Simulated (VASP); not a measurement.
Here is a VASP 6.6.1 calculation.

The input POSCAR:

```
MgSe
1.0
    4.2533280000      0.0000000000      0.0000000000
   -2.1266640000      3.6834900000      0.0000000000
    0.0000000000      0.0000000000      6.8678500000
Mg Se
2 2
Direct
    0.6666670000      0.3333330000      0.4983160000
    0.3333330000      0.6666670000      0.9983160000
    0.6666670000      0.3333330000      0.8768460000
    0.3333330000      0.6666670000      0.3768460000
```

Contents of INCAR.step1:

```
SYSTEM = MgSe
ALGO     = Fast           ! electronic algorithm
EDIFF    = 1E-8           ! SCF threshold, eV
EDIFFG   = -0.002         ! ionic threshold
ENCUT    = 520            ! plane-wave cutoff, eV
GGA      = PE             ! functional
IBRION   = 2              ! ionic algorithm
ISIF     = 3              ! what is computed and relaxed
ISMEAR   = 0              ! smearing method
KPAR     = 8            
LASPH    = .TRUE.         ! aspherical terms in the spheres
LCHARG   = .FALSE.        ! write CHGCAR
LREAL    = .FALSE.        ! projectors in reciprocal space
LWAVE    = .FALSE.        ! write WAVECAR
NELM     = 100            ! most SCF steps
NSW      = 40             ! ionic steps
PREC     = Accurate       ! precision mode
SIGMA    = 0.03           ! smearing width, eV
```

INCAR.step2

```
SYSTEM = MgSe
ALGO     = Fast           ! electronic algorithm
EDIFF    = 1E-8           ! SCF threshold, eV
ENCUT    = 520            ! plane-wave cutoff, eV
GGA      = PE             ! functional
IBRION   = 6              ! ionic algorithm
ISIF     = 3              ! what is computed and relaxed
ISMEAR   = 0              ! smearing method
KPAR     = 8            
LASPH    = .TRUE.         ! aspherical terms in the spheres
LCHARG   = .FALSE.        ! write CHGCAR
LREAL    = .FALSE.        ! projectors in reciprocal space
LWAVE    = .FALSE.        ! write WAVECAR
NELM     = 100            ! most SCF steps
NFREE    = 2            
NSW      = 1              ! ionic steps
POTIM    = 0.015          ! step
PREC     = Accurate       ! precision mode
SIGMA    = 0.03           ! smearing width, eV
```

Contents of KPOINTS:

```
k-points
0
G
  8 8 4
  0 0 0
```

Potentials or basis: VASP PAW PBE potentials, release 64 (Mg, Se).

Run with:

```console
$ cat potpaw_PBE.64/Mg/POTCAR potpaw_PBE.64/Se/POTCAR > POTCAR
$ cp INCAR.step1 INCAR
$ mpirun -np 8 vasp_std > vasp.out
$ cp CONTCAR POSCAR
$ cp INCAR.step2 INCAR
$ mpirun -np 8 vasp_std > vasp.out
```

Estimate the elastic constants C11, C12, C44.

69, 38, 15 GPa.

What does it give for the Voigt bulk modulus?

45 GPa.

Estimate the highest phonon frequency at Γ, LO-TO splitting left out.

283 cm⁻¹.

Phonon frequencies in cm⁻¹ (negative: imaginary):
| q point | frequencies |
| --- | --- |
| (0.000, 0.000, 0.000) | 0 0 0 58 58 161 253 258 258 264 264 283 |

Timing: the PBE elastic-constant run behind this (4 atoms in its input) took 3.6 min on 8 MPI ranks of Intel Xeon Platinum 8559C (Emerald Rapids). The host was shared with other jobs, which can slow a run.
